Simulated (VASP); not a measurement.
Input of a VASP 6.6.1 run:

Contents of INCAR:

```
SYSTEM = AlRu
PREC = Accurate
ENCUT = 520
EDIFF = 1E-7
ISMEAR = -1
SIGMA = 0.05
LREAL = .FALSE.
LASPH = .TRUE.
NELM = 80
ALGO = Normal
ISIF = 2
LWAVE = .FALSE.
LCHARG = .FALSE.
GGA = PE
NBANDS = 16
```

Contents of KPOINTS:

```
regular mesh
0
G
  9 9 7
  0 0 0
```

POSCAR

```
AlRu
1.0
    2.8507109300      0.0000000000      0.0000000000
    0.0000000000      2.8507109300      0.0000000000
    0.0000000000      0.0000000000      3.8660285800
Al Ru
1 1
Direct
    0.5000000000      0.5000000000      0.5000000000
    0.0000000000      0.0000000000      0.0000000000
```

Potentials or basis: VASP PAW PBE potentials, release 64 (Al, Ru_pv).

The run is started by

```console
$ cat potpaw_PBE.64/Al/POTCAR potpaw_PBE.64/Ru_pv/POTCAR > POTCAR
$ mpirun -np 1 vasp_std > vasp.out
```

(1) What does it give for the pressure?

(2) Estimate the band gap on the k mesh.

Answers

(1) -17.1 GPa.

(2) none (metal or under the smearing width).

Caveat: so large a pressure means that the cell lies far from this level's equilibrium, or that cutoff or potentials fall short.

Time and hardware: the PBE single point behind this (2 atoms in its input) took 48 s of wall time on one MPI rank of AMD EPYC 7R43 (Zen 3). The host was shared with other jobs.
